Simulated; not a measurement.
Input

```yaml
crystal:
  lattice:
    - [5.0049134438, 0.0, 0.0]
    - [-2.5024567219, 4.3343821861, 0.0]
    - [0.0, 0.0, 3.0328821299]
  atoms:
    - { symbol: Mg, position: [1.0, 0.0, 0.0] }
    - { symbol: Mg, position: [0.3333333333, 0.6666666667, 0.5] }
    - { symbol: Mg, position: [0.6666666667, 0.3333333333, 0.5] }
hamiltonian:
  xc: lda
  pseudopotentials:
    kind: paw
    paw:
      Mg: "pseudopotentials/Mg.paw"
basis:
  ecutwfc: 420
  fft_grid_basis: typed
kpoints:
  mp_grid: { grid: [10, 10, 14], shift: [0, 0, 0] }
magnetization:
  spin_polarized: false
scf:
  occupations: { method: fermi_dirac, width: 0.1 }
output:
  write_density: true
  write_potential: true
  elf: true
  volumetric_format: npy
```

and its output:

```
Warning: the record states the generating functional pbe (its physics header spells it `PBE`), which answers neither for hamiltonian.xc's functional nor for the lda family's — results may be inconsistent (PPs are generated against a specific XC)
Engine: dft, x86_64-unknown-linux-gnu
Pseudopotentials: kind: paw
Pseudopotential: Mg, paw, valence charge 10, recommended cutoff 420 eV (normal) 
Functional definition: SPW92
  exchange = slater_x
  correlation = pw_c
Crystal: 3 atoms, lattice volume = 65.793 Å³
Basis set: ecut = 420 eV, 1301 PW (Γ)
Bands: 19, of which v1, the nominal top of the filled ones, is band 15 counted from 1 (14 counted from 0)
Symmetry: 24 space group operations
Space group: P6/mmm (ITA 191), of the structure as read, at distance tolerance 4.0e-5 Å
k-points: 112 of 1400
Non-local potential: Mg, projectors of the file, l = 0: 3, l = 1: 2, l = 2: 1
PAW form: soft (Blöchl's): semilocal exchange-correlation on the pseudo side does not see the compensation charge
PAW frozen core: Mg, regenerated for the run's functional, and the local potential with it (the file was generated under x = pbe(κ = 0.804, μ = 0.2195149727645171), c = pbe(β = 0.06672455060314922))
PAW one-centre angular grid: Mg, 110 points (default); XC on 64 Gauss nodes
Initial density: superposition of atomic densities (neutral atoms: chi_scale 0, normalization atom), corrected by the library's trained network
Initial wavefunctions: pseudopotential atomic-orbital guess
Functional: x = slater, c = lda
SCF iter   1: F=—  HF=-5704.668480 eV  |F-HF|=—  |Δ(HF+E_count)|=         —  Δρ=6.46e-3  dr2=9.73e-3  ethr=1.77e-3  ⟨swp⟩=5.2  Hψ=9251  notcnv=0
SCF iter   2: F=—  HF=-5704.656652 eV  |F-HF|=—  |Δ(HF+E_count)|=   1.18e-2  Δρ=2.59e-3  dr2=2.21e-3  ethr=3.24e-5  ⟨swp⟩=2.0  Hψ=4433  notcnv=0
SCF iter   3: F=—  HF=-5704.655886 eV  |F-HF|=—  |Δ(HF+E_count)|=   7.66e-4  Δρ=4.53e-4  dr2=1.18e-4  ethr=7.37e-6  ⟨swp⟩=2.0  Hψ=3470  notcnv=0
SCF iter   4: F=—  HF=-5704.655911 eV  |F-HF|=—  |Δ(HF+E_count)|=   2.44e-5  Δρ=3.54e-5  dr2=4.98e-7  ethr=3.95e-7  ⟨swp⟩=1.0  Hψ=2126  notcnv=0
SCF iter   5: F=—  HF=-5704.655911 eV  |F-HF|=—  |Δ(HF+E_count)|=   7.52e-7  Δρ=6.36e-6  dr2=6.12e-8  ethr=1.66e-9  ⟨swp⟩=2.0  Hψ=3737  notcnv=0
SCF iter   6: F=-5704.655911 eV  HF=-5704.655911 eV  |F-HF|=1.64e-9  |Δ(HF+E_count)|=   1.82e-8  Δρ=1.28e-6  dr2=1.13e-9  ethr=2.04e-10  ⟨swp⟩=1.0  Hψ=5099  notcnv=0
SCF 1 converged in 6 iterations: F = -5704.655911 eV  dr2 = 1.13e-9
SCF converged after 6 iterations
Free energy (F): -5704.655911 eV
Harris-Foulkes:  -5704.655911 eV  (|F-HF|=1.64e-9)
Internal energy: -5704.616575 eV  (E = F + TS)
E sigma→0 (E₀):  -5704.636243 eV
Entropy (-TS):   -0.039337 eV (-13.112 meV/atom)
Fermi energy:    5.870229 eV
--- Per-component energies (eV) ---
  E_band       = -1062.621821
  E_kinetic    = 226.509383
  E_local      = -4812.593145  (includes V_loc(G=0)·N_el)
  E_nonlocal   = 290.069440
  E_hartree    = 1715.232259
  E_xc         = -85.078884
  E_vxc        = -110.605385  (∫ρ·V_xc dr)
  E_paw        = -814.003513  (= ΣΔE_a)
  E_vpaw       = -86.465393  (= ΣTr[D̂ρ^β])
  E_aug_tail   = 0.000002  (compensation charges beyond the density's cutoff)
  E_ewald      = -2225.203555
  E_core_change = 0.451438  (= ΣΔE_core)
  E_smearing   = -0.039337  (= −TS)
  E_closure    = 0.000000  (closes the sum)
  Σ components = -5704.655911   (vs F -5704.655911, Δ=0.00e0)
--- Band table (eV; the first three rows and the last of 112) ---
  k-point 0: bands = ["-69.4883", "-69.4580", "-69.4519", "-36.9166", "-36.9166", "-36.8995", "-36.8995", "-36.8991", "-36.8718", "-36.8659", "-36.8635", "-36.8635", "-1.2791", "6.0848", "6.0848", "6.1370", "6.1370", "7.2299", "7.2925"]
  k-point 1: bands = ["-69.4882", "-69.4579", "-69.4518", "-36.9164", "-36.9164", "-36.9006", "-36.8993", "-36.8993", "-36.8734", "-36.8674", "-36.8635", "-36.8635", "-1.1953", "6.1605", "6.1605", "6.2128", "6.2128", "7.2954", "7.3715"]
  k-point 2: bands = ["-69.4879", "-69.4576", "-69.4515", "-36.9158", "-36.9158", "-36.9046", "-36.8989", "-36.8989", "-36.8777", "-36.8714", "-36.8634", "-36.8634", "-0.9443", "6.3874", "6.3874", "6.4403", "6.4403", "7.4622", "7.6054"]
  k-point 111: bands = ["-69.4861", "-69.4533", "-69.4525", "-36.9308", "-36.9151", "-36.9140", "-36.8975", "-36.8965", "-36.8965", "-36.8821", "-36.8771", "-36.8593", "4.5745", "4.8357", "5.3553", "5.4462", "5.6373", "6.0132", "11.5193"]
```

Time and hardware: the run behind this (3 atoms in its input) took 2.9 s of wall time on 2 threads of Intel Xeon Platinum 8488C (Sapphire Rapids). The host was shared with other jobs. The program was a development build.
